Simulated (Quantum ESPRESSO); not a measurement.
# GaN (F-43m): zone-centre phonons

Aim: the zone-centre modes of GaN (F-43m).

Main program and level: Quantum ESPRESSO 7.5; DFT PBE, scalar-relativistic, plane waves, PseudoDojo norm-conserving pseudopotentials.

**1. The structure**

Symmetry: F-43m, No. 216, cubic system. Conventional cell: a = 4.507 Å, b = 4.507 Å, c = 4.507 Å, α = 90.00°, β = 90.00°, γ = 90.00°. Nearest to Ga lie 4 N at 1.95 Å. Nearest to N lie 4 Ga at 1.95 Å. Farther neighbours and most contacts between anions are not listed.

**2. A first look**

Before anything dear is run, a loose run with smearing shows whether this is a metal and how far the cell is from rest.

Contents of probe.in:

```
&CONTROL
  calculation = 'scf'
  prefix      = 'x'
  outdir      = './tmp'
  pseudo_dir  = './pseudo'
  tprnfor     = .true.
  tstress     = .true.
  verbosity   = 'high'
/
&SYSTEM
  ibrav       = 2
  celldm(1)   = 8.51699795
  nat         = 2
  ntyp        = 2
  ecutwfc     = 92.0
  occupations = 'smearing'
  smearing    = 'gaussian'
  degauss     = 0.01
/
&ELECTRONS
  conv_thr         = 1.0d-07
  mixing_beta      = 0.7
  electron_maxstep = 100
/
ATOMIC_SPECIES
 Ga     69.7230  Ga.upf
 N      14.0070  N.upf
ATOMIC_POSITIONS crystal
 Ga     0.000000000   0.000000000   0.000000000
 N      0.750000000   0.750000000   0.750000000
K_POINTS automatic
 8 8 8 0 0 0
```

On the command line:

```bash
$ OMP_NUM_THREADS=1 mpirun -n 4 pw.x -nk 4 -in probe.in > probe.out
```

The log of the run:

```text
[banners, grids, parts of the stress and lines that vanish by symmetry left out]
Program PWSCF v.7.5
     bravais-lattice index     =            2
     lattice parameter (alat)  =       8.5170  a.u.
[...]
kinetic-energy cutoff     =      92.0000  Ry
     charge density cutoff     =     368.0000  Ry
     scf convergence threshold =      1.0E-07
[...]
Exchange-correlation= PBE
                           (   1   4   3   4   0   0   0)
[...]
24 Sym. Ops. (no inversion) found
[...]
(     0          1          0      )
                  (     0          0          1      )
[...]
(  0.0000000  1.0000000  0.0000000 )
                  (  0.0000000  0.0000000  1.0000000 )
[...]
(     1          0         -1      )
                  (     0          0         -1      )
[...]
(  0.0000000  1.0000000  0.0000000 )
[...]
(    -1          0          1      )
                  (    -1          0          0      )
[...]
(  0.0000000  0.0000000  1.0000000 )
                  (  0.0000000 -1.0000000  0.0000000 )
[...]
number of k points=    29  Gaussian smearing, width (Ry)=  0.0100
[...]
End of self-consistent calculation
[...]
the Fermi energy is    11.6539 ev
!    total energy              =    -173.75980064 Ry
[...]
convergence has been achieved in   9 iterations
[...]
atom    1 type  1   force =     0.00000000   -0.00000000    0.00000000
     atom    2 type  2   force =    -0.00000000    0.00000000   -0.00000000
[...]
Total force =     0.000000     Total SCF correction =     0.000000
[...]
total   stress  (Ry/bohr**3)                   (kbar)     P=       52.22
[...]
XML data file, charge density, pseudopotentials, collected wavefunctions

   JOB DONE.
```

It took 4 s on 4 MPI ranks of Arm Neoverse V2, shared host; 16 s of CPU time.

Numbers from this step:

- volume per atom: 11.44 Å³
- pressure: 5.222 GPa
- gap on the k-mesh: 1.758 eV

A gap of 1.8 eV opens on this mesh, so the crystal is taken as an insulator; the start stands at 5.2 GPa.

**3. Relaxing the cell and atoms**

The relaxation runs at a cutoff a fifth above that of the response, since stress converges more slowly with the basis than frequencies do. Forces and stress are brought to rest with tight thresholds.

Contents of relax.in:

```
&CONTROL
  calculation   = 'vc-relax'
  prefix        = 'x'
  outdir        = './tmp'
  pseudo_dir    = './pseudo'
  tprnfor       = .true.
  tstress       = .true.
  forc_conv_thr = 2.0d-05
  etot_conv_thr = 1.0d-07
  nstep         = 40
/
&SYSTEM
  ibrav       = 2
  celldm(1)   = 8.51699795
  nat         = 2
  ntyp        = 2
  ecutwfc     = 110
  occupations = 'fixed'
  nbnd        = 11
/
&ELECTRONS
  conv_thr         = 1.0d-11
  mixing_beta      = 0.7
  electron_maxstep = 100
/
&IONS
/
&CELL
  press_conv_thr = 0.2
/
ATOMIC_SPECIES
 Ga     69.7230  Ga.upf
 N      14.0070  N.upf
ATOMIC_POSITIONS crystal
 Ga     0.000000000   0.000000000   0.000000000
 N      0.750000000   0.750000000   0.750000000
K_POINTS automatic
 10 10 10 0 0 0
```

On the command line:

```bash
$ OMP_NUM_THREADS=1 mpirun -n 4 pw.x -nk 4 -in relax.in > relax.out
```

The log of the run:

```text
[banners, grids, parts of the stress and lines that vanish by symmetry left out]
[banner, memory and clock lines left out]
Program PWSCF v.7.5

[...]
kinetic-energy cutoff     =     110.0000  Ry
     charge density cutoff     =     440.0000  Ry
     scf convergence threshold =      1.0E-11
[...]
energy convergence thresh.=      1.0E-07
     force convergence thresh. =      2.0E-05
     press convergence thresh. =      2.0E-01
     Exchange-correlation= PBE
                           (   1   4   3   4   0   0   0)
[...]
24 Sym. Ops. (no inversion) found
[...]
number of k points=    47
[...]
End of self-consistent calculation
[...]
highest occupied, lowest unoccupied level (ev):    10.5898   12.3485
!    total energy              =    -173.75989619 Ry
[...]
convergence has been achieved in  13 iterations
[...]
atom    1 type  1   force =     0.00000000    0.00000000    0.00000000
     atom    2 type  2   force =     0.00000000    0.00000000    0.00000000
     Total force =     0.000000     Total SCF correction =     0.000000
[...]
total   stress  (Ry/bohr**3)                   (kbar)     P=       51.49
[...]
number of bfgs steps    =   0
[...]
CELL_PARAMETERS (alat=  8.51699795)
[...]
ATOMIC_POSITIONS (crystal)
Ga               0.0000000000        0.0000000000        0.0000000000
N                0.7500000000        0.7500000000        0.7500000000
[...]
New effective cutoffs (rho, wfc):  432.15  108.10
[...]
End of self-consistent calculation
[...]
highest occupied, lowest unoccupied level (ev):    10.1747   11.7628
!    total energy              =    -173.76064408 Ry
[...]
convergence has been achieved in   9 iterations
[...]
atom    1 type  1   force =     0.00000000   -0.00000000   -0.00000000
     atom    2 type  2   force =     0.00000000    0.00000000    0.00000000
     Total force =     0.000000     Total SCF correction =     0.000000
[...]
total   stress  (Ry/bohr**3)                   (kbar)     P=        3.42
[...]
number of bfgs steps    =   1
[...]
CELL_PARAMETERS (alat=  8.51699795)
[...]
ATOMIC_POSITIONS (crystal)
Ga              -0.0000000000       -0.0000000000       -0.0000000000
N                0.7500000000        0.7500000000        0.7500000000
[...]
New effective cutoffs (rho, wfc):  431.60  107.96
[...]
End of self-consistent calculation
[...]
highest occupied, lowest unoccupied level (ev):    10.1452   11.7211
!    total energy              =    -173.76064770 Ry
[...]
convergence has been achieved in   9 iterations
[...]
atom    1 type  1   force =    -0.00000000    0.00000000    0.00000000
     atom    2 type  2   force =     0.00000000   -0.00000000   -0.00000000
     Total force =     0.000000     Total SCF correction =     0.000000
[...]
total   stress  (Ry/bohr**3)                   (kbar)     P=        0.16
[...]
number of bfgs steps    =   2
[...]
small trust_radius: resetting bfgs history
[...]
CELL_PARAMETERS (alat=  8.51699795)
[...]
ATOMIC_POSITIONS (crystal)
Ga               0.0000000000        0.0000000000        0.0000000000
N                0.7500000000        0.7500000000        0.7500000000
[...]
New effective cutoffs (rho, wfc):  431.58  107.95
[...]
End of self-consistent calculation
[...]
highest occupied, lowest unoccupied level (ev):    10.1439   11.7192
!    total energy              =    -173.76064771 Ry
[...]
convergence has been achieved in   6 iterations
[...]
atom    1 type  1   force =     0.00000000    0.00000000   -0.00000000
     atom    2 type  2   force =    -0.00000000   -0.00000000    0.00000000
     Total force =     0.000000     Total SCF correction =     0.000000
[...]
total   stress  (Ry/bohr**3)                   (kbar)     P=        0.02
[...]
bfgs converged in   4 scf cycles and   3 bfgs steps
[...]
End of BFGS Geometry Optimization
     Final enthalpy           =    -173.7606477111 Ry
     File ./tmp/x.bfgs deleted, as requested
[...]
CELL_PARAMETERS (alat=  8.51699795)
[...]
ATOMIC_POSITIONS (crystal)
Ga               0.0000000000        0.0000000000        0.0000000000
N                0.7500000000        0.7500000000        0.7500000000
[...]
Final scf calculation at the relaxed structure.
[...]
kinetic-energy cutoff     =     110.0000  Ry
     charge density cutoff     =     440.0000  Ry
     scf convergence threshold =      1.0E-13
[...]
press convergence thresh. =      2.0E-01
     Exchange-correlation= PBE
                           (   1   4   3   4   0   0   0)
[...]
24 Sym. Ops. (no inversion) found
[...]
number of k points=    47
[...]
End of self-consistent calculation
[...]
highest occupied, lowest unoccupied level (ev):    10.1439   11.7192
!    total energy              =    -173.76065711 Ry
[...]
convergence has been achieved in  17 iterations
[...]
atom    1 type  1   force =     0.00000000    0.00000000    0.00000000
     atom    2 type  2   force =     0.00000000    0.00000000   -0.00000000
     Total force =     0.000000     Total SCF correction =     0.000000
[...]
total   stress  (Ry/bohr**3)                   (kbar)     P=       -0.02
[...]
XML data file, charge density, pseudopotentials, collected wavefunctions
```

Elapsed: 40 s, on 4 MPI ranks.

Step by step:

| step | energy less that of the first step (eV) | largest force (eV/Å) | pressure (GPa) | volume (Å³) |
| --- | --- | --- | --- | --- |
| 1 | 0.0000 | 0.0000 | 5.15 | 22.89 |
| 2 | -0.0102 | 0.0000 | 0.34 | 23.49 |
| 3 | -0.0102 | 0.0000 | 0.02 | 23.54 |
| 4 | -0.0102 | 0.0000 | 0.00 | 23.54 |
| 5 | -0.0104 | 0.0000 | 0.00 | 23.54 |

| conventional cell, symmetrised | before | after | change |
| --- | --- | --- | --- |
| a (Å) | 4.507 | 4.549 | +0.9 % |
| b (Å) | 4.507 | 4.549 | +0.9 % |
| c (Å) | 4.507 | 4.549 | +0.9 % |
| volume (Å³/atom) | 11.44 | 11.77 | +2.8 % |

The relaxed structure:

```
CELL_PARAMETERS angstrom
-2.27471 0.00000 2.27471
0.00000 2.27471 2.27471
-2.27471 2.27471 0.00000
ATOMIC_POSITIONS crystal
Ga 0.00000 0.00000 0.00000
N 0.75000 0.75000 0.75000
```

The last row of the table of steps is pw.x's closing run on a basis chosen anew for the final cell, so its energy can jump.

Read from the output:

* volume per atom: 11.77 Å³
* pressure: -0.002 GPa
* gap on the k-mesh: 1.575 eV

The volume changes by +2.8 % from the cell with which this run began.

**4. Ground state**

Perturbation theory inherits every error of the wavefunctions, so the threshold is set near the limit of the arithmetic. With a gap, occupations are fixed, which also allows the response to an electric field.

Contents of scf.in:

```
&CONTROL
  calculation = 'scf'
  prefix      = 'x'
  outdir      = './tmp'
  pseudo_dir  = './pseudo'
  tprnfor     = .true.
  tstress     = .true.
/
&SYSTEM
  ibrav       = 2
  celldm(1)   = 8.59714919
  nat         = 2
  ntyp        = 2
  ecutwfc     = 92.0
  occupations = 'fixed'
  nbnd        = 11
/
&ELECTRONS
  conv_thr         = 1.0d-12
  mixing_beta      = 0.7
  electron_maxstep = 100
/
ATOMIC_SPECIES
 Ga     69.7230  Ga.upf
 N      14.0070  N.upf
ATOMIC_POSITIONS crystal
 Ga     0.000000000   0.000000000   0.000000000
 N      0.750000000   0.750000000   0.750000000
K_POINTS automatic
 12 12 12 0 0 0
```

On the command line:

```bash
$ OMP_NUM_THREADS=1 mpirun -n 4 pw.x -nk 4 -in scf.in > scf.out
```

The log of the run:

```text
[banners, grids, parts of the stress and lines that vanish by symmetry left out]
[banner, memory and clock lines left out]
Program PWSCF v.7.5

[...]
kinetic-energy cutoff     =      92.0000  Ry
     charge density cutoff     =     368.0000  Ry
     scf convergence threshold =      1.0E-12
[...]
Exchange-correlation= PBE
                           (   1   4   3   4   0   0   0)
[...]
24 Sym. Ops. (no inversion) found
[...]
number of k points=    72
[...]
End of self-consistent calculation
[...]
highest occupied, lowest unoccupied level (ev):    10.1439   11.7192
!    total energy              =    -173.76060256 Ry
[...]
convergence has been achieved in  21 iterations
[...]
atom    1 type  1   force =     0.00000000    0.00000000    0.00000000
     atom    2 type  2   force =    -0.00000000    0.00000000   -0.00000000
     Total force =     0.000000     Total SCF correction =     0.000000
[...]
total   stress  (Ry/bohr**3)                   (kbar)     P=        0.38
[...]
XML data file, charge density, pseudopotentials, collected wavefunctions
```

Wall time 13 s (4 MPI ranks).

This step gave:

```
pressure : 0.038 GPa
```

The cell stands at 0.038 GPa, close enough for phonons.

(Part 1 of 5 ends here.)

[Host names and launcher messages were left out of these logs when they were recorded.]

[Logs are printed without paths, hosts, clocks, repeated set-up lines and the standing remarks that a program may print on its own settings, such as how far it seeks lower states.]

[Hosts, paths, dates, database ids (printed as entryN), source tags and the programs' standing remarks are cut or masked in the printed files.]
